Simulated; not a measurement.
# NiSSe: the cell at several levels of theory

The task here is to estimate one member of a computed series from the others.

The runs shown are made with an electronic-structure code. PAW datasets, plane waves, zero pressure. The cell comes from a prototype generator: it can be a known phase or a hypothetical one. Spin polarisation is off.

**The system as given**

In-plane lattice: a = 3.134 Å, b = 3.134 Å, γ = 120.0°; thickness between the outer nuclei 3.06 Å. Ni has 3 S at 2.37 Å and 3 Se at 2.37 Å; S has 3 Ni at 2.37 Å; Se has 3 Ni at 2.37 Å.

Structure file:

```cif
data_structure
_symmetry_space_group_name_H-M 'P 1'
_symmetry_Int_Tables_number 1
_cell_length_a 3.1337
_cell_length_b 3.1337
_cell_length_c 18.0000
_cell_angle_alpha 90.000
_cell_angle_beta 90.000
_cell_angle_gamma 120.000
_cell_volume 153.08
loop_
_atom_site_label
_atom_site_type_symbol
_atom_site_fract_x
_atom_site_fract_y
_atom_site_fract_z
_atom_site_occupancy
Ni1 Ni 0.33333 0.66667 0.50000 1
S1 S 0.66667 0.33333 0.58499 1
Se1 Se 0.66667 0.33333 0.41501 1
```
Periodic in the plane only; c spans the vacuum.

The first run:

File input.yaml:

```yaml
crystal:
  lattice:
    - [3.133691345, 0.0, 0.0]
    - [-1.5668456725, 2.7138563124, 0.0]
    - [0.0, 0.0, 18.0]
  atoms:
    - { symbol: Ni, position: [0.3333333333, 0.6666666667, 0.5] }
    - { symbol: S, position: [0.6666666667, 0.3333333333, 0.5849907539] }
    - { symbol: Se, position: [0.6666666667, 0.3333333333, 0.4150092461] }
  periodic: [true, true, false]
kpoints:
  mp_grid: { grid: [12, 12, 1] }
hamiltonian:
  xc: pbe
scf:
  occupations: { method: fermi_dirac, width: 0.02 }
relax:
  f_tol: 0.005
  cell: {}
```

Run with:

```
$ dft run input.yaml --threads 4 --pin off --max-ram 5529MiB --backend cpu --events-out ev --progress --plain --runs-dir out
```

Among the steps run: Relaxation with PBE; Relaxing with r2SCAN; Relaxation with PBEsol; Relaxing with LDA; Relaxing with HSE06.

One table of the session follows, with a row left open; its other results are not shown here.

| level | a (Å) | area (Å²/atom) |
| --- | --- | --- |
| PBE | 3.515 | 3.566 |
| r2SCAN | 3.490 | 3.516 |
| PBEsol | 3.406 | 3.349 |
| LDA | ? | ? |
| HSE06 | 3.530 | 3.597 |

Q: Estimate the row for LDA from the others.

As computed: a (Å): 3.293; area (Å²/atom): 3.130. In the column «a (Å)» it is the lowest.

What this shows: From the start to the first minimum the area moved by +25.8 %. LDA gives the smallest cell and HSE06 the largest; they differ by 14.9 % in area, a mean of 7.2 % in length. LDA's area lies 12.2 % below PBE's. The meshes differ: PBE 12×12×1, r2SCAN 12×12×1, PBEsol 12×12×1, LDA 12×12×1, HSE06 6×6×1.

To keep in mind: Warnings in the runs' records: slab cell height set, xc potential rough in thin density.

Wall time of the runs with 3 atoms in the input: PBEsol relaxation, 17 s; LDA relaxation, 28 s; PBE relaxation, 29 s; r2SCAN relaxation, 32 s; HSE06 relaxation, 5.4 min. They ran on 4 threads of Intel Xeon Platinum 8581C (Emerald Rapids). Each time covers all that its run computed. The hosts were shared with other jobs. The program was a development build.
